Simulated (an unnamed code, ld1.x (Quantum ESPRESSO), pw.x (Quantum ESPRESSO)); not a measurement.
**Equation-of-state test of one PAW potential (rhenium)**

Re (Z = 75), PAW, made with ld1.x (Quantum ESPRESSO) 7.5 (PBEsol, scalar-relativistic). Core [Xe] 4f14, reference 5d5 6s1 6p1. Waves: 6s (bound): rcut 1.75, rcutus 2.35 bohr; 6s channel at -0.2 Ry: rcut 1.75, rcutus 2.35 bohr; 6p (bound): rcut 2.50, rcutus 2.90 bohr; 6p channel at 0.45 Ry: rcut 2.50, rcutus 2.90 bohr; 5d (bound): rcut 2.25, rcutus 2.70 bohr; 5d channel at 2 Ry: rcut 2.25, rcutus 2.70 bohr. Local part: all-electron potential smoothed inside 2.55 bohr (lloc = -1). Core correction: Bessel-smoothed model core inside 1.15 bohr. Augmentation charge: BESSEL, radius 1.65 bohr.

Atomic tests: cutoffs needed: 15 Ry and 21 Ry (the cutoffs (Ry, on a coarse ladder) from which the occupation-weighted sum of valence levels, in a spherical-Bessel basis at the reference potential, stays within 10 and 1 mRy of its value at 400 Ry); ghost test: no extra level below or beside the all-electron valence levels (s, p, d, f tested) (spherical-Bessel basis up to 400 Ry, 20 bohr box); largest excitation error: -29 meV (all-electron minus pseudo) for 5d4 6s2 6p0, out of 7 test configurations.

Crystal test: sc Re in pw.x 7.5, no spin, 13³ k-points, Fermi–Dirac smearing 0.01 Ry, cutoffs 40/320 Ry. The reference is all-electron LAPW (unnamed code) with the same functional, mesh and smearing; V0 and B0 come from Birch–Murnaghan fits to the pressures at five volumes. Errors are pseudo minus all-electron; Δ is the rms difference of the E(V) curves that follow from these fits, minima aligned, over ±6 % about the mean V0. Mesh and smearing are coarse, so the numbers serve the comparison and aren't converged zero-temperature values; the lattice is a test structure that the element need not adopt.

```csv
V (Å³/atom),P all-electron (GPa),P pseudo (GPa)
15.791,16.99,20.96
16.206,8.37,12.14
16.622,0.82,4.38
17.038,-5.80,-2.45
17.453,-11.60,-8.46
```

All-electron: a0 = 2.555 Å (V0 = 16.67 Å³/atom), B0 = 279.0 GPa.

Pseudopotential: mean pressure error (GPa): +3.56; a0 (Å): 2.565; a0 error (%): +0.42; B0 error (%): -2.2; Δ (meV/atom): 12.7. The largest radius (2.90 bohr) exceeds half the bond length (2.41 bohr), so the spheres overlap, which is one possible source of error among others.

Question: At the middle volume, how do free energy and pressure move when the wave cutoff is lowered (ecutrho held at 320 Ry)?

Answer:

```
cutoff (Ry)  shift of F (meV/atom)  shift of P (GPa)
         18                  +41.4             +0.18
         24                  +10.8             -0.46
         32                   +3.2             +0.01
```

The run at the middle volume (84 k-points, 9 iterations) took about 7.7 s on one core of a shared host (Neoverse-V1, 32 threads, 247 GiB, load 21).
